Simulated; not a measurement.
**Bi started on a B site next to Bi started on a B site in zincblende BP, 64 atoms, charge 0**

All numbers come from an electronic-structure code (PAW, plane waves, no spin–orbit coupling) at the single k point (¼, ¼, ¼) without its symmetry partners. The atoms were relaxed with PBEsol in a fixed cell; other functionals are single points on those atoms unless said otherwise. The valence top and gap of the host come from its small cell on a dense mesh, with the band extrema sought between the mesh points, lined up by the mean potential, PBEsol gap 1.11 eV, r²SCAN gap 1.39 eV.

Relaxed structure:

```
B Bi P
1.0
     9.04038    0.00000    0.00000
     0.00000    9.04038    0.00000
     0.00000    0.00000    9.04038
B Bi P
30 2 32
Direct
  0.00216 0.00239 0.00243
  0.99274 0.99293 0.50247
  0.99592 0.50192 0.99942
  0.99414 0.51129 0.50311
  0.50169 0.99611 0.99943
  0.51105 0.99438 0.50311
  0.50170 0.50194 0.00129
  0.25192 0.25214 0.00311
  0.24973 0.75117 0.99846
  0.24393 0.76064 0.50314
  0.75091 0.24996 0.99846
  0.76043 0.24416 0.50316
  0.75114 0.75137 0.00123
  0.74978 0.75003 0.50052
  0.25167 0.99506 0.24513
  0.25266 0.99553 0.75890
  0.24436 0.51228 0.23369
  0.24049 0.50820 0.76690
  0.75241 0.99990 0.25051
  0.75116 0.99939 0.75225
  0.75817 0.50225 0.24387
  0.75291 0.49962 0.75399
  0.99481 0.25188 0.24512
  0.99530 0.25286 0.75891
  0.99967 0.75264 0.25050
  0.99915 0.75138 0.75225
  0.51202 0.24455 0.23369
  0.50795 0.24072 0.76691
  0.50199 0.75839 0.24391
  0.49938 0.75312 0.75399
  0.48219 0.48220 0.48518
  0.23229 0.23267 0.47665
  0.12832 0.12856 0.12895
  0.09248 0.09270 0.66171
  0.12018 0.63149 0.11611
  0.12582 0.62906 0.62790
  0.63125 0.12039 0.11610
  0.62883 0.12606 0.62791
  0.62674 0.62699 0.12707
  0.64060 0.64083 0.64239
  0.37805 0.37828 0.12740
  0.35472 0.35496 0.69002
  0.37673 0.87447 0.11890
  0.37707 0.87796 0.62687
  0.87425 0.37697 0.11886
  0.87773 0.37729 0.62687
  0.87714 0.87737 0.12673
  0.87170 0.87192 0.62652
  0.41959 0.09048 0.34084
  0.37781 0.12150 0.88357
  0.34157 0.66594 0.34342
  0.37566 0.62849 0.87987
  0.88048 0.12260 0.37781
  0.87427 0.12692 0.87903
  0.87243 0.63036 0.37705
  0.87593 0.62591 0.87732
  0.09013 0.41995 0.34070
  0.12128 0.37804 0.88356
  0.12239 0.88068 0.37779
  0.12669 0.87450 0.87902
  0.66589 0.34163 0.34322
  0.62826 0.37590 0.87987
  0.63012 0.87269 0.37705
  0.62570 0.87615 0.87731
```

Chemical potentials μ are those of reference phases of the elements at zero temperature by the same functional (the usual solids, diamond for C, grey Sn, and the molecules H2, N2, O2, F2, Cl2, Br2 and S8).

```tsv
functional	E(defect) − E(host) − Σ nμ + q·E_VBM (eV)	monopole (eV)	alignment (eV)	formation energy at E_F = VBM (eV)	moment (μB)	wall time, shared host
PBEsol	14.44	0.00	0.00	14.44	0 (no spin)	50 s on 8 threads of Neoverse-V1 (relaxation)
```

(1) Estimate the formation energy and moment that r²SCAN gives on these atoms.

r²SCAN one-electron levels near the gap (the ten most localised at most), from the host's valence top:

```
level (eV)  spin  filling  atoms sharing it  element of the atom with most weight
      0.11  both     2.00              55.5                                spread
      0.19  both     2.00              42.8                                spread
      0.94  both     2.00              28.9                                spread
      1.27  both     2.00              31.4                                spread
```

The charge may sit partly in a band of the host, at the cell's one k point and not at the band edge; then the formation energy is too high and the charge correction doesn't apply as it stands.

All elements are taken at their own reference at once; growth conditions shift these energies, within the limits that competing phases set.

One k point and a cell of this size can leave errors of several tenths of an eV in such numbers.

Results:

(1) 16.73 eV at E_F = VBM, moment 0 (no spin).
